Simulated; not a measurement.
## What a trial cell of TiPd₃ relaxes into

Theory: DFT PBE, scalar-relativistic, plane waves, PAW. Cutoff 420 eV, Γ-centred k mesh, Gaussian smearing, no spin polarisation in the final step.

The start puts TiPd₃ on the BiF3 (D0_3) structure type (Fm-3m, No. 225), with Ti in place of Bi, Pd in place of F, at a guessed volume.

```
Ti Pd
1.0
     0.00000    3.16359    3.16359
     3.16359    0.00000    3.16359
     3.16359    3.16359    0.00000
Ti Pd
1 3
Direct
  0.00000 0.00000 0.00000
  0.50000 0.50000 0.50000
  0.25000 0.25000 0.25000
  0.75000 0.75000 0.75000
```

Cell and atoms relax at zero pressure; the relaxation can't lower the symmetry of the start. After a coarse first stage the cell is made exact in the group found at 0.06 Å.

Formation energies are uncorrected and refer to the elements' standard structures at the same level.

Describe the relaxed structure.

It keeps Fm-3m (No. 225). The result has the BiF3 (D0_3) structure. Conventional cell: a = 6.274 Å. Ti has 8 Pd at 2.72 Å and 6 Pd at 3.14 Å; around Pd on Wyckoff site b (1 atom of the primitive cell) lie 8 Pd at 2.72 Å and 6 Ti at 3.14 Å; Pd on Wyckoff site c (2 atoms of the primitive cell) is coordinated by 4 Pd at 2.72 Å, 4 Ti at 2.72 Å and 6 Pd at 3.14 Å.

```cif
data_structure
_symmetry_space_group_name_H-M 'Fm-3m'
_symmetry_Int_Tables_number 225
_cell_length_a 6.2743
_cell_length_b 6.2743
_cell_length_c 6.2743
_cell_angle_alpha 90.000
_cell_angle_beta 90.000
_cell_angle_gamma 90.000
_cell_volume 247.00
loop_
_atom_site_label
_atom_site_type_symbol
_atom_site_symmetry_multiplicity
_atom_site_Wyckoff_symbol
_atom_site_fract_x
_atom_site_fract_y
_atom_site_fract_z
_atom_site_occupancy
Ti1 Ti 4 a 0.00000 0.00000 0.00000 1
Pd1 Pd 4 b 0.50000 0.00000 0.00000 1
Pd2 Pd 8 c 0.25000 0.75000 0.75000 1
```

What are its volume, energy, density and gap?

The volume per atom is 15.44 Å³ and the density is 9.87 g/cm³. The energy over the elements is -0.47 eV/atom and the gap on the 12×12×12 mesh is 0 eV (a metal).

The final run used a 12×12×12 mesh on its 4-atom cell and 0.10 eV smearing. For metals, differences of a few meV/atom aren't resolved. A structure relaxed within its symmetry needn't be a true minimum.

Cost: 3 runs of about 0.36 core-minutes in all, on Intel Xeon 6975P-C (Granite Rapids) (shared hosts).